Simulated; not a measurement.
**How far is this Al2GaAs3 from the hull?**

Theory: DFT PBE, scalar-relativistic, plane waves, PAW. All cells share a 420 eV cutoff and Γ-centred k meshes spaced at most about 0.3 Å⁻¹ (2π included). No spin polarisation.

Formation energies are uncorrected and refer to the elements' standard structures at the same level.

These are static total energies at zero pressure. The reference form of As is held partly by dispersion forces, which this level lacks.

The competitors are the elements and 4 reference phases of this chemical system (from databases or known types: Al3Ga, AlAs, AlGaAs2, GaAs), relaxed at the same level; other known phases may be missing.

The candidate was reached from: Al and Ga ordered on zinc blende sites.

```cif
data_structure
_symmetry_space_group_name_H-M 'P 1'
_symmetry_Int_Tables_number 1
_cell_length_a 9.0637
_cell_length_b 9.0637
_cell_length_c 9.0637
_cell_angle_alpha 154.144
_cell_angle_beta 154.144
_cell_angle_gamma 36.890
_cell_volume 141.41
loop_
_atom_site_label
_atom_site_type_symbol
_atom_site_fract_x
_atom_site_fract_y
_atom_site_fract_z
_atom_site_occupancy
Al1 Al 0.66679 0.66679 0.00000 1
Al2 Al 0.33321 0.33321 0.00000 1
Ga1 Ga 0.00000 0.00000 0.00000 1
As1 As 0.91610 0.41610 0.50000 1
As2 As 0.25000 0.75000 0.50000 1
As3 As 0.58390 0.08390 0.50000 1
```

Question: Is it stable, and against what?

Answer: Too close to call. Its formation energy is -0.440 eV/atom. The lowest competing mixture at this composition is this:

```json
{"phase": "AlAs", "space group": "F-43m (No. 216)", "source": "COD", "share of atoms": "0.6667", "ΔE_f (eV/atom)": "-0.487"}
{"phase": "GaAs", "space group": "F-43m (No. 216)", "source": "COD", "share of atoms": "0.3333", "ΔE_f (eV/atom)": "-0.352"}
```

The mixture lies at -0.442 eV/atom, and the candidate lies level with it within the noise. The candidate matches no cell in the subsets of the Crystallography Open Database and the Materials Project at hand.
